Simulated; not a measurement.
The calculation used an electronic-structure code, DFT PBE, scalar-relativistic, plane waves, PAW. All cells share a 420 eV cutoff and Γ-centred k meshes spaced at most about 0.3 Å⁻¹ (about 0.25 or finer for metals, 2π included). Spin is collinear in cells that carry moments; the others ran without spin or lost their moments.

Temperature and zero-point effects are left out.

Question: Which of these relaxed structures of ZrNbSe3 is the lowest in energy?
A. (parallel moments up to 1.4 μB) Space group Pm-3m (No. 221), cubic, a = 4.989 Å. Around Zr lie 12 Se at 3.53 Å; around Nb lie 6 Se at 2.49 Å; Se is surrounded by 2 Nb at 2.49 Å, 4 Zr at 3.53 Å and 8 Se at 3.53 Å.
B. (no moments) Space group P4/nmm (No. 129), tetragonal, a = 5.785 Å, c = 6.824 Å. Zr has 4 Se at 2.94 Å and 4 Nb at 3.54 Å; Nb is surrounded by 5 Se at 2.46–2.57 Å and 4 Zr at 3.54 Å; Se on a site of symmetry 2/m is surrounded by 2 Nb at 2.46 Å and 4 Se at 2.89 Å; Se on a site of symmetry 4mm has 1 Nb at 2.57 Å and 4 Zr at 2.94 Å.

Answer: B. The other, A, lies 57 meV/atom higher. Forms: B P4/nmm; A cubic perovskite type, Pm-3m. Counting Se atoms around Nb and Zr (those within 1.25 times the shortest such distance or 1.15 times the sum of covalent radii, 1.27 where that leaves under three; the shortest distance is added where it exceeds 1.18 times the sum of covalent radii): B has Zr 4, Nb 5; A has Zr 12 from 3.5 Å, Nb 6. Both come from invented guesses. The lowest form computed isn't among them: it has space group P-6m2 (No. 187), 25.1 Å³/atom and lies 0.58 eV/atom below the best shown.

Another magnetic order may lie lower. Cells relaxed within their symmetry can be saddle points. Some structure types and database cells were kept out of the candidates from the start, so a known form may be missing.
